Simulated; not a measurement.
## What a trial cell of TlBr₃ relaxes into

Theory: DFT PBE, scalar-relativistic, plane waves, PAW. Cutoff 420 eV, Γ-centred k mesh, Gaussian smearing, no spin polarisation in the final step.

This is the end of a relaxation of cell and atoms.

```
Tl Br
1.0
     5.01471    0.00000    0.00000
     0.00000    5.01471    0.00000
     0.00000    0.00000    5.01471
Tl Br
1 3
Direct
  0.00000 0.00000 0.00000
  0.00000 0.50000 0.50000
  0.50000 0.00000 0.50000
  0.50000 0.50000 0.00000
```

Energies over the elements count from the elements' standard structures at the same level, with no empirical corrections.

Q: What space group does it have?

A: Pm-3m (No. 221). Conventional cell: a = 5.015 Å. Tl has 12 Br at 3.55 Å; Br has 4 Tl at 3.55 Å and 8 Br at 3.55 Å.

Q: How far does it lie from the elements in energy?

A: -0.05 eV/atom.

Q: Is it a metal?

A: Yes, bands cross the Fermi level on the 10×10×10 mesh.

The final run used a 10×10×10 mesh on its 4-atom cell and 0.10 eV smearing. For metals, differences of a few meV/atom aren't resolved. Spin–orbit coupling is left out. The cell came from a trial start, so TlBr₃ may not exist in this structure.

Cost: 3 runs of about 0.3 core-minutes in all, on AMD EPYC 9R45 (Zen 5) (shared hosts).